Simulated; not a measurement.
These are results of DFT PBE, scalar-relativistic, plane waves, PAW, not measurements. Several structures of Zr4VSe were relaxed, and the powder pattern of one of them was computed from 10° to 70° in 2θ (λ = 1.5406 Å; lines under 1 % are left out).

Cu Kα1 powder pattern (kinematic, no thermal factors).
```csv
2θ (°),relative intensity
19.55,2
27.78,2
29.58,14
31.14,2
32.77,1
34.58,100
35.70,29
39.70,11
41.03,40
44.62,31
54.45,1
55.76,25
61.23,3
61.40,7
61.48,18
64.94,5
65.89,9
69.46,20
```

Problem. Which structure gives it?
A.

```cif
data_structure
_symmetry_space_group_name_H-M 'P4/mcc'
_symmetry_Int_Tables_number 124
_cell_length_a 6.4168
_cell_length_b 6.4168
_cell_length_c 6.0351
_cell_angle_alpha 90.000
_cell_angle_beta 90.000
_cell_angle_gamma 90.000
_cell_volume 248.50
loop_
_atom_site_label
_atom_site_type_symbol
_atom_site_symmetry_multiplicity
_atom_site_Wyckoff_symbol
_atom_site_fract_x
_atom_site_fract_y
_atom_site_fract_z
_atom_site_occupancy
Zr1 Zr 8 m 0.16182 0.67186 0.00000 1
V1 V 2 a 0.00000 0.00000 0.75000 1
Se1 Se 2 c 0.50000 0.50000 0.75000 1
```

B.

```cif
data_structure
_symmetry_space_group_name_H-M 'P-6m2'
_symmetry_Int_Tables_number 187
_cell_length_a 3.3320
_cell_length_b 3.3320
_cell_length_c 13.2208
_cell_angle_alpha 90.000
_cell_angle_beta 90.000
_cell_angle_gamma 120.000
_cell_volume 127.12
loop_
_atom_site_label
_atom_site_type_symbol
_atom_site_symmetry_multiplicity
_atom_site_Wyckoff_symbol
_atom_site_fract_x
_atom_site_fract_y
_atom_site_fract_z
_atom_site_occupancy
Zr1 Zr 2 i 0.66667 0.33333 0.65840 1
Zr2 Zr 2 g 0.00000 0.00000 0.85090 1
V1 V 1 b 0.00000 0.00000 0.50000 1
Se1 Se 1 e 0.66667 0.33333 0.00000 1
```

C.

```cif
data_structure
_symmetry_space_group_name_H-M 'P4/mmm'
_symmetry_Int_Tables_number 123
_cell_length_a 3.4929
_cell_length_b 3.4929
_cell_length_c 10.0020
_cell_angle_alpha 90.000
_cell_angle_beta 90.000
_cell_angle_gamma 90.000
_cell_volume 122.03
loop_
_atom_site_label
_atom_site_type_symbol
_atom_site_symmetry_multiplicity
_atom_site_Wyckoff_symbol
_atom_site_fract_x
_atom_site_fract_y
_atom_site_fract_z
_atom_site_occupancy
Zr1 Zr 2 h 0.50000 0.50000 0.84463 1
Zr2 Zr 2 g 0.00000 0.00000 0.65516 1
V1 V 1 a 0.00000 0.00000 0.00000 1
Se1 Se 1 d 0.50000 0.50000 0.50000 1
```

Solution. A. Its strongest line, at 2θ = 34.58°, has d = λ/(2 sin θ) = 2.592 Å and is the (2 1 1) reflection of the conventional P4/mcc cell with a = 6.417 Å, c = 6.035 Å. The others have their strongest lines at 37.2° (B); 37.3° (C).

The cells needn't be stable.
